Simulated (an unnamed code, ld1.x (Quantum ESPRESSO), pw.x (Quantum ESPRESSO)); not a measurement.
# From atom to crystal: TM potential for P

P (Z = 15), norm-conserving Troullier–Martins (Kleinman–Bylander form), made with ld1.x (Quantum ESPRESSO) 7.5 (PBE, scalar-relativistic). Core [Ne], reference 3s2 3p3. Waves: 3s (bound): rc 1.65 bohr; 3p (bound): rc 1.85 bohr; 3d channel at -0.15 Ry: rc 1.75 bohr. Local part: the d channel. Core correction: none.

Atomic tests: cutoffs needed: 21 Ry and 45 Ry (the cutoffs (Ry, on a coarse ladder) from which the occupation-weighted sum of valence levels, in a spherical-Bessel basis at the reference potential, stays within 10 and 1 mRy of its value at 400 Ry); ghost test: no extra level below or beside the all-electron valence levels (s, p, d, f tested) (spherical-Bessel basis up to 400 Ry, 20 bohr box); largest excitation error: +285 meV (all-electron minus pseudo) for 3s1 3p0, out of 7 test configurations.

Crystal test: diamond P in pw.x 7.5, no spin, 8³ k-points, Fermi–Dirac smearing 0.01 Ry, cutoffs 55/220 Ry. The reference is all-electron LAPW (unnamed code) with the same functional, mesh and smearing; V0 and B0 come from Birch–Murnaghan fits to the pressures at five volumes. Errors are pseudo minus all-electron; Δ is the rms difference of the E(V) curves that follow from these fits, minima aligned, over ±6 % about the mean V0. Mesh and smearing are coarse, so the numbers serve the comparison and aren't converged zero-temperature values; the lattice is a test structure that the element need not adopt.

All-electron: a0 = 5.504 Å (V0 = 20.84 Å³/atom), B0 = 41.6 GPa.

Question: How far does the potential miss the all-electron equation of state?

Answer: mean pressure error (GPa): -0.30; a0 (Å): 5.491; a0 error (%): -0.23; B0 error (%): +1.8; Δ (meV/atom): 1.3.

```json
{"V (Å³/atom)": "19.902", "P all-electron (GPa)": "1.99", "P pseudo (GPa)": "1.71"}
{"V (Å³/atom)": "20.425", "P all-electron (GPa)": "0.85", "P pseudo (GPa)": "0.56"}
{"V (Å³/atom)": "20.949", "P all-electron (GPa)": "-0.21", "P pseudo (GPa)": "-0.51"}
{"V (Å³/atom)": "21.473", "P all-electron (GPa)": "-1.21", "P pseudo (GPa)": "-1.51"}
{"V (Å³/atom)": "21.996", "P all-electron (GPa)": "-2.14", "P pseudo (GPa)": "-2.44"}
```

Question: At the middle volume, how do free energy and pressure move when the wave cutoff is lowered (ecutrho kept at four times it)?

Answer:

| cutoff (Ry) | shift of F (meV/atom) | shift of P (GPa) |
| --- | --- | --- |
| 25 | +105.6 | -0.19 |
| 33 | +61.6 | -0.98 |
| 44 | +11.6 | -0.55 |

The run at the middle volume (29 k-points, 7 iterations) took about 6.9 s on one core of a shared host (Neoverse-V2, 96 threads, 742 GiB, load 50).
